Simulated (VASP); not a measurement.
# Si2Ni in VASP: work function with PBEsol

Aim: the work function of Si2Ni with PBEsol.

All numbers are computed with VASP 6.6.1; they aren't measurements. Logs are shortened: lines on timing, memory, paths and dates and some standing lists are left out, and cuts for length are marked.

### Step 1. The structure

The cell holds a slab with vacuum, 6 atoms: a = 3.844 Å, b = 3.844 Å, c = 30.518 Å, α = 90.00°, β = 90.00°, γ = 120.00°.

The cell was built by a generator and needn't be a form met in nature.

### Step 2. Work function, PBEsol

Input file INCAR:

```
  ALGO = Fast
  DIPOL = 0.5 0.5 0.500
  EDIFF = 1E-6
  ENCUT = 520
  GGA = PS
  IDIPOL = 3
  ISIF = 2
  ISMEAR = 1
  LASPH = T
  LCHARG = T
  LDIPOL = T
  LELF = T
  LREAL = F
  LVACPOTAV = T
  LVHAR = T
  LWAVE = F
  NELM = 150
  PREC = Accurate
  SIGMA = 0.1
```

Input file KPOINTS:

```
k-points
0
Gamma
  10 10 1
```

Input file POSCAR:

```
Si2Ni                                   
1.0
    3.8436203400      0.0000000000      0.0000000000
   -1.9218101200      3.3286729000      0.0000000000
    0.0000000000      0.0000000000     30.5182783600
  Si              Ni            
     4     2
Direct
     0.6666669999999968    0.3333330000000032    0.4291856641578249
     0.0000000000000000    0.0000000000000000    0.4729418878236914
     0.3333340000000007    0.6666659999999993    0.5270613921763029
     0.6666669999999968    0.3333330000000032    0.5708143358421751
     0.3333340000000007    0.6666659999999993    0.4507092102301341
     1.0000000000000000    0.0000000000000000    0.5492875097698645
```

Potentials or basis: VASP PAW PBE potentials, release 64 (Si, Ni).

Command:

```bash
$ cat potpaw_PBE.64/Si/POTCAR potpaw_PBE.64/Ni/POTCAR > POTCAR
$ mpirun -np 1 vasp_std > vasp.out
```

OUTCAR:

```text
EDIFF = 1E-6
   ENCUT = 520
   GGA = PS
   ISIF = 2
   ISMEAR = 1
   LASPH = T
   LREAL = F
   NELM = 150
   PREC = Accurate

 ion  position               nearest neighbor table
   1  0.667  0.333  0.429-   5 2.31   5 2.31   5 2.31   2 2.59   2 2.59   2 2.59
   2  0.000  0.000  0.473-   5 2.32   5 2.32   5 2.32   6 2.33   1 2.59   1 2.59   1 2.59   3 2.77
                             3 2.77   3 2.77
   3  0.333  0.667  0.527-   6 2.32   6 2.32   6 2.32   5 2.33   4 2.59   4 2.59   4 2.59   2 2.77
                             2 2.77   2 2.77
   4  0.667  0.333  0.571-   6 2.31   6 2.31   6 2.31   3 2.59   3 2.59   3 2.59
   5  0.333  0.667  0.451-   1 2.31   1 2.31   1 2.31   2 2.32   2 2.32   2 2.32   3 2.33
   6  0.000  0.000  0.549-   4 2.31   4 2.31   4 2.31   3 2.32   3 2.32   3 2.32   2 2.33

  LATTYP: Found a hexagonal cell.
 ALAT       =     3.8436203400
 C/A-ratio  =     7.9399825322

  Lattice vectors:

 A1 = (   3.8436203400,   0.0000000000,   0.0000000000)
 A2 = (  -1.9218101200,   3.3286729000,   0.0000000000)
 A3 = (   0.0000000000,   0.0000000000,  30.5182783600)

Analysis of symmetry for initial positions (statically):
=====================================================================
 Subroutine PRICEL returns:
 Original cell was already a primitive cell.

 Routine SETGRP: Setting up the symmetry group for a
 hexagonal supercell.

 Subroutine GETGRP returns: Found 12 space group operations
 (whereof  6 operations were pure point group operations)
 out of a pool of 24 trial point group operations.

The static configuration has the point symmetry C_3v.
 The point group associated with its full space group is D_3d.

Analysis of symmetry for dynamics (positions and initial velocities):
=====================================================================
 Subroutine PRICEL returns:
 Original cell was already a primitive cell.

 Routine SETGRP: Setting up the symmetry group for a
 hexagonal supercell.

 Subroutine GETGRP returns: Found 12 space group operations
 (whereof  6 operations were pure point group operations)
 out of a pool of 24 trial point group operations.

The dynamic configuration has the point symmetry C_3v.
 The point group associated with its full space group is D_3d.

 Subroutine INISYM returns: Found 12 space group operations
 (whereof  6 operations are pure point group operations),
 and found     1 'primitive' translations

----------------------------------------------------------------------------------------

                                     Primitive cell
[... 99 lines left out ...]
   NELECT =      36.0000    total number of electrons
   NUPDOWN=      -1.0000    fix difference up-down
   EMIN   =  10.00;   EMAX   =-10.00  energy-range for DOS
   EFERMI =   0.00;   METHOD = LEGACY
   ISMEAR =     1;   SIGMA  =   0.10  broadening in eV -4-tet -1-fermi 0-gaus
   EFERMI_NEDOS =   21; number of points for ismear=-14 and -15
   IALGO  =     68    algorithm
   IMIX   =      4    mixing-type and parameters
     AMIX     =   0.40;   BMIX     =  1.00
     AMIX_MAG =   1.60;   BMIX_MAG =  1.00
  volume/ion in A,a.u.               =      65.08       439.15
  Fermi-wavevector in a.u.,A,eV,Ry     =   0.739580  1.397603  7.442094  0.546978
  Thomas-Fermi vector in A             =   1.833777
   LORBIT       =      0    0 simple, 1 ext, 2 COOP (PROOUT), +10 PAW based schemes
   GGA     = PS    functional components
   LHFCALC =     F    Hartree Fock is set to
   AEXX    =    0.0000 exact exchange contribution
   IVDW    =     0    specifies the selected vdW correction
   LEPSILON=     F    determine dielectric tensor
   LRPA    =     F    only Hartree local field effects (RPA)
 non-spin polarized calculation
 RMM-DIIS sequential band-by-band and
 Methfessel and Paxton  Order N= 1 SIGMA  =   0.10
  energy-cutoff  :      520.00
  volume of cell :      390.46
 maximum number of plane-waves:     10575
 NGX is ok and might be reduce to    30
   NGX = 15   NGY = 15   NGZ =113

 dipolmoment           0.000000      0.000000      0.000000 electrons x Angstroem

 number of electron      35.9999983 magnetization

 dipolmoment           0.000000      0.000000     -0.000032 electrons x Angstroem

 Free energy of the ion-electron system (eV)
  ---------------------------------------------------
  ext. energy  EPLUGINS =         0.00000000
  ---------------------------------------------------
  free energy    TOTEN  =       -35.94430914 eV

  energy without entropy =      -35.94248839  energy(sigma->0) =      -35.94370222

 E-fermi :  -1.5817     XC(G=0):  -2.9419

 val. band max:       -1.5850331399   @ k =   0.5000  -0.0000   0.0000
 cond. band min:      -1.5293094392   @ k =   0.4000   0.1000   0.0000
 fundamental gap:      0.0557237007
 Fermi energy:        -1.5816648935

 k-point     1 :       0.0000    0.0000    0.0000
  band No.  band energies     occupation
      1     -14.7000      2.00000
      2     -12.8357      2.00000
      3      -8.9811      2.00000
      4      -6.4932      2.00000
      5      -6.4932      2.00000
      6      -6.3238      2.00000
[... 339 lines left out ...]
     21       1.2582      0.00000
     22       1.9315      0.00000

------------------------ aborting loop because EDIFF is reached ----------------------------------------

  FORCE on cell =-STRESS in cart. coord.  units (eV):
  Direction    XX          YY          ZZ          XY          YZ          ZX
  --------------------------------------------------------------------------------------
  -------------------------------------------------------------------------------------
  Total       -2.6653192     -2.6653192      0.0764414     -0.0000000      0.0000000      0.0000000
  in kB      -10.9367471    -10.9367474      0.3136662     -0.0000002      0.0000000      0.0000000
  external PRESSURE =      -7.1866094 kB  Pullay stress =       0.0000000 kB

 VOLUME and BASIS-vectors are now :
 -----------------------------------------------------------------------------
  energy-cutoff  :      520.00
  volume of cell :      390.46
      direct lattice vectors                 reciprocal lattice vectors
     3.843620340  0.000000000  0.000000000     0.260171378  0.150210009  0.000000000
    -1.921810120  3.328672900  0.000000000     0.000000000  0.300420026  0.000000000
     0.000000000  0.000000000 30.518278360     0.000000000  0.000000000  0.032767248

 POSITION                                       TOTAL-FORCE (eV/Angst)
 -----------------------------------------------------------------------------------
      1.92181      1.10956     13.09801         0.000000     -0.000000     -0.015074
      0.00000      0.00000     14.43337         0.000000      0.000000      0.012395
      0.00000      2.21911     16.08501        -0.000000     -0.000000     -0.012395
      1.92181      1.10956     17.42027        -0.000000      0.000000      0.015074
      0.00000      2.21911     13.75487         0.000000     -0.000000     -0.014974
      0.00000      0.00000     16.76331        -0.000000      0.000000      0.014974
 -----------------------------------------------------------------------------------
    total drift:                               -0.000103      0.000059      0.010382

  FREE ENERGIE OF THE ION-ELECTRON SYSTEM (eV)
  ---------------------------------------------------
  free  energy   TOTEN  =       -35.9443091355 eV

  energy  without entropy=      -35.9424883908  energy(sigma->0) =      -35.94370222

 vacuum level on the upper side and lower side of the slab         2.968         2.968
```

OSZICAR:

```text
N       E                     dE             d eps       ncg     rms          rms(c)
DAV:   1     0.218824884740E+03    0.21882E+03   -0.12721E+04   616   0.124E+03
DAV:   2    -0.220658585697E+02   -0.24089E+03   -0.23578E+03   742   0.291E+02
DAV:   3    -0.399460127819E+02   -0.17880E+02   -0.17724E+02   750   0.101E+02
[... 19 lines left out ...]
RMM:  23    -0.359442977338E+02   -0.14624E-04   -0.16590E-06   446   0.108E-02    0.266E-03
RMM:  24    -0.359443043811E+02   -0.66473E-05   -0.91303E-07   413   0.106E-02    0.799E-04
RMM:  25    -0.359443069727E+02   -0.25916E-05   -0.27247E-07   385   0.556E-03    0.716E-04
RMM:  26    -0.359443083704E+02   -0.13977E-05   -0.16788E-07   379   0.436E-03    0.566E-04
RMM:  27    -0.359443091355E+02   -0.76514E-06   -0.76397E-08   350   0.299E-03
   1 F= -.35944309E+02 E0= -.35943702E+02  d E =-.182074E-02
```

Wall time 2.6 min (1 thread of Intel Xeon 6975P-C (Granite Rapids), shared host); peak memory 0.51 GiB.

Results:

```yaml
Free_energy: -35.9443 eV
Largest_force: 0.015 eV/Å
Band_gap_on_the_k_mesh: none (metal or under the smearing width)
Work_function_of_the_upper_face: 4.55 eV
Work_function_of_the_lower_face: 4.55 eV
```

Forces on the atoms (eV/Å):
```
Si   0.000  0.000 -0.015
Si   0.000  0.000  0.012
Si   0.000  0.000 -0.012
Si   0.000  0.000  0.015
Ni   0.000  0.000 -0.015
Ni   0.000  0.000  0.015
```

Caveat: the PAW data sets were made with another functional, which shifts forces and pressure a little.
